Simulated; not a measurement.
## Structure search for GeF5

The calculation used DFT PBE, scalar-relativistic, plane waves, PAW. Settings: cutoff 420 eV, Γ-centred meshes spaced at most about 0.3 Å⁻¹, and about 0.25 Å⁻¹ or finer for metals (2π included), Gaussian smearing. No spin polarisation.

Formation energies are uncorrected and refer to the elements' standard structures at the same level (F₂ as a molecule).

All energies are static (0 K, no zero-point motion). Only the structures computed here compete, so a lower one can exist. No dispersion correction is applied, so the spacing and binding between layers, chains or molecules are poorly described (P-62m, Cmmm, P-6m2, P6/mmm), and this can change margins and order among such cells. In R-3m, P-62m, Cmmm, P-6m2, F-43m and others an odd number of electrons in the primitive cell allows no gap without spin; a larger cell or a magnetic state could open one. A magnetic state wasn't ruled out in cells without spin, among them R-3m, P-62m, Cmmm, P-6m2, F-43m and others.

Invented guesses were relaxed alike, and ends that match in structure were merged. ΔE counts from the first row. Coordination counts F atoms around Ge (those within 1.25 times the shortest such distance or 1.15 times the sum of covalent radii, 1.27 where that leaves under three; a plus sign parts nearer from farther groups; the shortest distance is added where it exceeds 1.18 times the sum of covalent radii). The ends were matched against large subsets of the Crystallography Open Database and the Materials Project, so a missing match doesn't prove that a structure is unreported.

| # | reached from | type and space group | atoms | Å³/atom | coordination | ΔE (meV/atom) | gap on mesh (eV) | in databases |
| --- | --- | --- | --- | --- | --- | --- | --- | --- |
| 1 | random cell | R-3m (No. 166) | 6 | 11.7 | Ge 6 | 0 | 0.00 | no match |
| 2 | MgSn5 type (P-62m) | P-62m (No. 189) | 6 | 13.2 | Ge 6 | 192 | 0.00 | no match |
| 3 | HfPd5 type (Cmmm) | Cmmm (No. 65) | 6 | 12.2 | Ge 4+4+4 | 369 | 0.00 | no match |
| 4 | Mg5Cd type (P-6m2) | P-6m2 (No. 187) | 6 | 14.7 | Ge 6 from 2.3 Å | 922 | 0.00 | no match |
| 5 | ZrNi5 type (F-43m) | F-43m (No. 216) | 6 | 11.2 | Ge 16 from 2.7 Å | 957 | 0.00 | no match |
| 6 | random cell | P6/mmm (No. 191) | 6 | 17.6 | Ge 12+12 from 3.5 Å | 1427 | 0.00 | no match |

The lowest: Space group R-3m (No. 166), trigonal, a = 5.579 Å, c = 7.804 Å. Around Ge lie 6 F at 2.07 Å; F on a site of symmetry 2/m has 2 Ge at 2.07 Å; F on a site of symmetry 3m has 1 F at 1.42 Å. Its energy over the elements is −1.27 eV/atom. It lies below the elements, which doesn't yet make it stable against other compounds or structures. An observed structure of this formula, if there is one, may be missing.

```cif
data_structure
_symmetry_space_group_name_H-M 'P 1'
_symmetry_Int_Tables_number 1
_cell_length_a 4.1402
_cell_length_b 4.1402
_cell_length_c 4.1402
_cell_angle_alpha 84.712
_cell_angle_beta 84.712
_cell_angle_gamma 84.712
_cell_volume 70.11
loop_
_atom_site_label
_atom_site_type_symbol
_atom_site_fract_x
_atom_site_fract_y
_atom_site_fract_z
_atom_site_occupancy
Ge1 Ge 0.00000 0.00000 0.00000 1
F1 F 0.00000 0.00000 0.50000 1
F2 F 0.50000 0.00000 0.00000 1
F3 F 0.00000 0.50000 0.00000 1
F4 F 0.40931 0.40931 0.40931 1
F5 F 0.59069 0.59069 0.59069 1
```

The second: Space group P-62m (No. 189), hexagonal, a = 5.851 Å, c = 2.671 Å. Ge has 6 F at 1.91 Å; around F on a site of symmetry m2m lie 2 Ge at 1.91 Å, 2 F at 2.35 Å and 6 F at 2.66–2.67 Å; around F on a site of symmetry -6 lie 8 F at 2.66–2.67 Å (long against covalent radii, as for large ions). Counting F atoms around Ge, the first and the second both have Ge 6. The first holds F–F pairs (shortest 1.42 Å); in the second the shortest F–F distance is 2.35 Å. Cells relaxed within their symmetry can be saddle points. Some types were kept out of the candidates beforehand, so the set may lack a known form.
